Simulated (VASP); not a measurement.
# BAs: relaxation of the cell, by functional

BAs, F-43m (no. 216), 2 atoms in the cell.

| Functional | Volume (A^3) | Pressure left (GPa) | Ionic steps | SCF steps in all | Time (s) |
|---|---|---|---|---|---|
| PBE-mol | 28.234 | 0.00 | 3 | 29 | 18 |
| HCTH407 | 27.592 | 0.01 | 3 | 27 | 15 |
| Q2D | 26.329 | -0.01 | 3 | 30 | 19 |
| XLYP | 29.205 | 0.00 | 3 | 31 | 20 |

## Input of the first row

INCAR:
```
ALGO = Normal
EDIFF = 1E-7
EDIFFG = -0.01
ENCUT = 600
GGA = LIBXC
GGA_COMPAT = False
IBRION = 2
ISIF = 3
ISMEAR = 0
LASPH = True
LCHARG = False
LIBXC1 = GGA_X_PBE_MOL
LIBXC2 = GGA_C_PBE_MOL
LREAL = False
LWAVE = False
NELM = 100
NSW = 40
PREC = Accurate
SIGMA = 0.02
```

KPOINTS:
```
k-points
0
Gamma
  8 8 8
```

POSCAR:
```
BAs
1.0
    0.0000000000      2.3885000000      2.3885000000
    2.3885000000      0.0000000000      2.3885000000
    2.3885000000      2.3885000000      0.0000000000
As B
1 1
Direct
    0.7500000000      0.7500000000      0.7500000000
    0.0000000000      0.0000000000      0.0000000000
```

Commands:
```
cat potpaw_PBE.64/As/POTCAR potpaw_PBE.64/B/POTCAR > POTCAR
mpirun -np 1 vasp_std > vasp.out
```

Changes of the last row against the first:
```
- LIBXC1 = GGA_X_PBE_MOL
- LIBXC2 = GGA_C_PBE_MOL
+ LIBXC1 = GGA_XC_XLYP
```

VASP 6.6.1 took 18 s on 1 core (AMD EPYC 9R45 (Zen 5)), a shared host.
